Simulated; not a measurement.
Theory: DFT PBE, scalar-relativistic, plane waves, PAW, and for the lanthanide a 4f-in-core norm-conserving potential. All cells share a 660 eV cutoff and Γ-centred k meshes spaced at most about 0.3 Å⁻¹ (about 0.25 or finer for metals, 2π included). No spin polarisation in the final relaxations.

Temperature and zero-point effects are left out.

Compare these two cells of NdBeF2, each relaxed at this level.

1.

```
Nd Be F
1.0
     3.70374    0.00000    0.00000
    -1.85187    3.20754    0.00000
     0.00000    0.00000    7.70354
Nd Be F
1 1 2
Direct
  0.00000 0.00000 0.00000
  0.00000 0.00000 0.50000
  0.00000 0.00000 0.68984
  0.00000 0.00000 0.31016
```

2.

```
Nd Be F
1.0
     3.94008    0.00000    0.00000
     0.00000    3.94008    0.00000
     0.00000    0.00000    4.59056
Nd Be F
1 1 2
Direct
  0.00000 0.00000 0.50000
  0.50000 0.50000 0.00000
  0.00000 0.00000 0.00000
  0.50000 0.50000 0.50000
```

Question: Which form is favoured at zero pressure, and by what margin per atom?

Answer: Cell 1 is lower, by 0.38 eV/atom. Cell 1 has space group P6/mmm (No. 191), 22.9 Å³/atom and no gap on its mesh; cell 2 has Nd and Be ordered on rock salt sites, space group P4/mmm (No. 123), 17.8 Å³/atom and no gap. Counting F atoms around Be and Nd (those within 1.25 times the shortest such distance or 1.15 times the sum of covalent radii, 1.27 where that leaves under three; a plus sign parts nearer from farther groups; the shortest distance is added where it exceeds 1.18 times the sum of covalent radii), cell 1 has Nd 2, Be 2 and cell 2 has Nd 2+4, Be 2+4 from 2.3 Å. The lower one is the more open, so pressure narrows the difference. Both come from invented guesses. A third cell relaxed alike, in P6/mmm, lies 80 meV/atom below the lower of the two.

In P6/mmm, P4/mmm an odd number of valence electrons (the lanthanide is held trivalent, its 4f shell in the core) allows no gap without spin; another valence of the lanthanide, a larger cell or a magnetic state could open one. A magnetic state wasn't ruled out in cells without spin, among them P6/mmm. Cells relaxed within their symmetry can be saddle points.

The lanthanide is trivalent by construction, without f bands, f moments or other valences.

Cost: 3 of the runs behind this (PBE cell relaxation; inputs of 4 atoms) needed 1.9 to 4.5 min of wall time each, on one thread of Intel Xeon at 2.5 GHz (Skylake/Cascade Lake). Launch command: `dft run input.yaml --threads 1 --pin off --max-ram 2560MiB --backend cpu --events-out ev --progress --plain --runs-dir out`. The hosts were shared, so the times are rough. The program was a development build.
